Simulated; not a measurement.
## LaSb: computed DOS

```
La Sb
1.0
     5.56234    0.00000    0.00000
    -2.78117    4.81713    0.00000
     0.00000    0.00000    6.48648
La Sb
2 2
Direct
  0.33333 0.66667 0.93800
  0.66667 0.33333 0.43800
  0.33333 0.66667 0.43800
  0.66667 0.33333 0.93800
```

The cell was built from the wurtzite type and relaxed in the same program, and has space group P6_3/mmc; it needn't be a known or the stable phase. The relaxation left the symmetry of that type.

No spin–orbit coupling, which matters for the heavy atoms here.

Theory: DFT, PBE, all-electron LAPW, scalar-relativistic.

The runs use a Γ-centred 10×10×6 k mesh, Fermi–Dirac smearing of 0.03 eV, basis error target 1 meV/atom, no spin polarisation.

States per eV and cell, averaged over 0.6 eV, from -8.8 to 1.2 eV, with energies (bin centres) from the Fermi level; empty bins are left out. The partial columns, the largest 5 alone, are projections on Löwdin-orthogonalised atomic shells (those that the program's projection atoms carry: the occupied ones and, for some elements, an empty d or f shell; other empty shells have no column), summed over atoms of an element. Weights on diffuse s and p shells depend on that basis and aren't pure angular character.

```
E (eV)  total  Sb 5p  La 5d  Sb 5s  La 4f  La 6s
  -8.6   1.09   0.00   0.05   0.75   0.00   0.26
  -8.0   5.57   0.01   0.72   4.34   0.03   0.31
  -2.6   2.39   1.41   0.53   0.02   0.02   0.35
  -2.0   3.97   2.44   0.91   0.04   0.07   0.43
  -1.4  10.61   6.90   3.17   0.03   0.20   0.06
  -0.8   2.87   1.74   0.88   0.01   0.18   0.01
  -0.2   0.16   0.10   0.03   0.00   0.02   0.00
   0.4   1.01   0.04   0.84   0.00   0.09   0.00
   1.0   4.90   0.13   2.93   0.01   1.59   0.05
```

(1) Which of the resolved shells contributes most within 0.3 eV of the Fermi level?

(2) Where is the centre of the filled La 5d states between -14 eV and the top of the filled states?

Results:

(1) La 5d, with 72 % of all states there; Sb 5p follows with 17 %.

(2) -2.31 eV from the Fermi level.

The run behind this (4 atoms in its input) took 1.9 min (wall time) on one thread (processor not recorded). Command: `dft run input.yaml --threads 1 --pin off --max-ram 3072MiB --backend cpu --events-out ev --progress --plain --runs-dir out`. The program was a development build.
